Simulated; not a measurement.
`CC(=O)[O][GeH3]` + `[NH2][GeH3]` → `[GeH3][NH][GeH3]` + acetic acid at 298.15 K and 1 bar (ligand exchange at a Ge–O bond).

Program: an electronic-structure code. Geometries: PBE0-D4/def2-TZVP. ΔE: electronic, gas phase. CCSD(T)/CBS adds triple-zeta CCSD(T) − MP2 to the extrapolated MP2 energy (def2 sets, frozen cores). For Ge outer-core shells are correlated without core-valence functions, which leaves a few kJ/mol of doubt a bond. Scalar relativity is left out up to krypton. One conformer a species, not always the lowest.

```
           species  CCSD(T)/CBS energy (Eh)  H − E (kJ/mol)  S (J/(mol·K))
 `CC(=O)[O][GeH3]`              -2306.19992           218.7          350.4
     `[NH2][GeH3]`              -2133.81884           141.9          275.3
`[GeH3][NH][GeH3]`              -4211.13400           183.9          351.8
         `CC(=O)O`               -228.87529           177.3          287.6
```

H − E and S are ideal-gas, rigid-rotor, harmonic terms from PBE0-D4/def2-TZVP, for one conformer and one mirror image of each species. 1 Eh = 2625.50 kJ/mol, R = 8.31446 J/(mol·K).

By hand: ΔE, ΔH, ΔS and ΔG.

ΔE = (-4211.13400) + (-228.87529) − (-2306.19992) − (-2133.81884) = 0.00947 Eh = 24.9 kJ/mol. Δ(H − E) = 183.9 + 177.3 − 218.7 − 141.9 = 0.6, so ΔH = 25.5 kJ/mol. ΔS = 351.8 + 287.6 − 350.4 − 275.3 = 13.7 J/(mol·K). ΔG = 25.5 − 298.15 × (13.7)/1000 = 21.4 kJ/mol.

By hand: the equilibrium constant, and the temperature at which ΔG would vanish if ΔH and ΔS stayed fixed.

log₁₀ K = −ΔG/(RT ln 10) = -3.7. ΔG = 0 at ΔH/ΔS = 1861 K, though so small a ΔS makes that figure unsure.

The number of gas molecules stays the same, so ΔS is small and ΔH decides. A doubt of 5 kJ/mol in ΔE shifts log₁₀ K by 0.9 here. Other conformers and mirror images would add mixing entropy, several J/(mol·K) or more a flexible species. These are equilibria of isolated gas molecules and say nothing of rates. Largest T1 diagnostic: 0.015 (customary marks: 0.02 for closed shells, 0.045 for open ones).

Wall-clock times of runs on species here (7 to 11 atoms): PBE0-D4/def2-TZVP relaxation (4 runs), 9 to 36 s each; PBE0-D4/def2-TZVP vibrational analysis (4 runs), 38 s to 3.2 min each. They ran on 2 to 4 threads of Arm Neoverse V1 (where recorded). Some hosts were shared, and the program was a development build.
